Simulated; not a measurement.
# What a trial cell of Cr₃Ir relaxes into

Level of theory: DFT PBE, scalar-relativistic, plane waves, PAW.

The start puts Cr₃Ir on the sites of a reported Cu3Pd cell (P4/mmm, No. 123), with Ir in place of Pd, Cr in place of Cu, at a guessed volume.

The final relaxation ran on this input, with the default PAW datasets:

```yaml
crystal:
  lattice:
    - [3.6912404504, 0.0, 0.0]
    - [0.0, 3.6912404504, 0.0]
    - [0.0, 0.0, 3.6532996505]
  atoms:
    - { symbol: Cr, position: [0.0, 0.5, 0.5] }
    - { symbol: Cr, position: [0.5, 0.0, 0.5] }
    - { symbol: Cr, position: [0.5, 0.5, 0.0] }
    - { symbol: Ir, position: [0.0, 0.0, 0.0] }
basis:
  ecutwfc: 420
kpoints:
  mp_grid: { grid: [12, 12, 12] }
hamiltonian:
  xc: pbe
scf:
  occupations: { method: gaussian, width: 0.1 }
output:
  forces: true
  stress: true
  eigenvalues: true
relax:
  adjacent_minimum: "off"
  f_tol: 0.01
  max_steps: 80
  cell: { stress_tol: 0.05 }
```

Launched as:

```bash
dft run input.yaml --threads 1 --pin off --max-ram 2560MiB --backend cpu --events-out ev --progress --plain --runs-dir out
```

It took 98 s on 1 thread of Arm Neoverse V1 (shared host), peak memory 0.53 GiB.

End of the output:

```
SCF converged after 8 iterations
Free energy (F): -22068.394457 eV
Harris-Foulkes:  -22068.394457 eV  (|F-HF|=3.64e-12)
Internal energy: -22068.367322 eV  (E = F + TS)
E sigma→0 (E₀):  -22068.380889 eV
Entropy (-TS):   -0.027135 eV (-6.784 meV/atom)
Fermi energy:    20.446442 eV
--- Per-component energies (eV) ---
  E_band       = -548.017649
  E_kinetic    = 1650.574336
  E_local      = -4694.014776  (includes V_loc(G=0)·N_el)
  E_nonlocal   = 308.069217
  E_hartree    = 1985.804502
  E_xc         = -688.032415
  E_vxc        = -836.045465  (∫ρ·V_xc dr)
  E_paw        = -12807.118831  (= ΣΔE_a)
  E_vpaw       = -948.211205  (= ΣTr[D̂ρ^β])
  E_aug_tail   = 0.001236  (compensation charges beyond the density's cutoff)
  E_ewald      = -7823.650591
  E_smearing   = -0.027135  (= −TS)
  E_closure    =  0.000000  (closes the sum)
  Σ components = -22068.394457   (vs F -22068.394457, Δ=0.00e0)
--- Forces (eV/Å), atoms counted from 1 ---
  atom   1  Cr     0.00000000     0.00000000     0.00000000
  atom   2  Cr     0.00000000     0.00000000     0.00000000
  atom   3  Cr     0.00000000     0.00000000     0.00000000
  atom   4  Ir     0.00000000     0.00000000     0.00000000
  max |Σ_I F_I| component: 3.16e-29 eV/Å
--- Stress (GPa, compression-positive) ---
       -0.002517       0.000000       0.000000
        0.000000      -0.002517       0.000000
        0.000000       0.000000       0.012876
  P = ⅓ Tr σ = 0.0026 GPa (0.026 kbar)
--- Relaxed structure (4 steps of the walk, 4 accepted, 1 SCFs on fresh bases) ---
  F+E_penalty+E_count = -22068.39445678 eV   max|allowed force component| = 4.260e-29 eV/Å   (the final SCF, on the basis selected at the relaxed cell)
  cell:  # Å, volume = 50.0735 Å³
    - [3.685976, 0.0, 0.0]
    - [0.0, 3.685976, 0.0]
    - [0.0, 0.0, 3.685559]
  atoms:
    - { symbol: Cr, position: [0.000000, 0.5, 0.5] }
    - { symbol: Cr, position: [0.5, 0.000000, 0.5] }
    - { symbol: Cr, position: [0.5, 0.5, 0.0] }
    - { symbol: Ir, position: [0.000000, 0.000000, 0.0] }
```

Total energies depend on the potentials used, so only differences within one code and one set of settings carry meaning.

The result has space group Pm-3m (No. 221). Around Cr lie 4 Ir at 2.61 Å and 8 Cr at 2.61 Å; Ir is coordinated by 12 Cr at 2.61 Å.

Against the elements it lies at 0.04 eV/atom. The zero of energy is the elements' standard structures at the same level; no fitted shifts are applied.

The k mesh leaves about 4 meV/atom of noise in metals. Spin–orbit coupling is left out.

Symmetry constrained the relaxation, so the result can be a saddle point.